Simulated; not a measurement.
Computed with DFT PBE, scalar-relativistic, plane waves, PAW. All cells share a 420 eV cutoff and Γ-centred k meshes spaced at most about 0.3 Å⁻¹ (about 0.25 or finer for metals, 2π included). No spin polarisation.

All energies are static (0 K, no zero-point motion).

Two relaxed structures of PdPt2Se6:

A.

```cif
data_structure
_symmetry_space_group_name_H-M 'P-31m'
_symmetry_Int_Tables_number 162
_cell_length_a 6.5683
_cell_length_b 6.5683
_cell_length_c 5.1774
_cell_angle_alpha 90.000
_cell_angle_beta 90.000
_cell_angle_gamma 120.000
_cell_volume 193.44
loop_
_atom_site_label
_atom_site_type_symbol
_atom_site_symmetry_multiplicity
_atom_site_Wyckoff_symbol
_atom_site_fract_x
_atom_site_fract_y
_atom_site_fract_z
_atom_site_occupancy
Pd1 Pd 1 a 0.00000 0.00000 0.00000 1
Pt1 Pt 2 c 0.33333 0.66667 0.00000 1
Se1 Se 6 k 0.33562 0.00000 0.24925 1
```

B.

```cif
data_structure
_symmetry_space_group_name_H-M 'R-3:H'
_symmetry_Int_Tables_number 148
_cell_length_a 6.4942
_cell_length_b 6.4942
_cell_length_c 18.7463
_cell_angle_alpha 90.000
_cell_angle_beta 90.000
_cell_angle_gamma 120.000
_cell_volume 684.70
loop_
_atom_site_label
_atom_site_type_symbol
_atom_site_symmetry_multiplicity
_atom_site_Wyckoff_symbol
_atom_site_fract_x
_atom_site_fract_y
_atom_site_fract_z
_atom_site_occupancy
Pd1 Pd 3 a 0.00000 0.00000 0.00000 1
Pt1 Pt 6 c 0.00000 0.00000 0.33328 1
Se1 Se 18 f 0.00014 0.66650 0.06973 1
```

Task: Which arrangement of the elements on these sites is preferred, and by what margin?

Result: They are level within the accuracy (under 1 meV/atom apart). The two share one framework of sites and differ in which element sits where. A has Pd and Pt ordered on cadmium iodide sites, space group P-31m (No. 162), 21.5 Å³/atom and no gap on its mesh; B has Pd and Pt ordered on cadmium iodide sites, space group R-3 (No. 148), 25.4 Å³/atom and a gap of 0.56 eV. Counting Se atoms around Pd and Pt (those within 1.25 times the shortest such distance or 1.15 times the sum of covalent radii, 1.27 where that leaves under three), A and B both have Pd 6, Pt 6. Both come from invented guesses.

The k mesh leaves some 4 meV/atom of noise in the energy of each metallic cell. Weakly bound directions are ill-defined at this level, which has no dispersion term (P-31m, R-3), and this can change margins and order among such cells. These runs have no spin–orbit coupling, which can matter for Pt. Kohn–Sham gaps at this level usually fall short of measured ones. Cells relaxed within their symmetry can be saddle points.
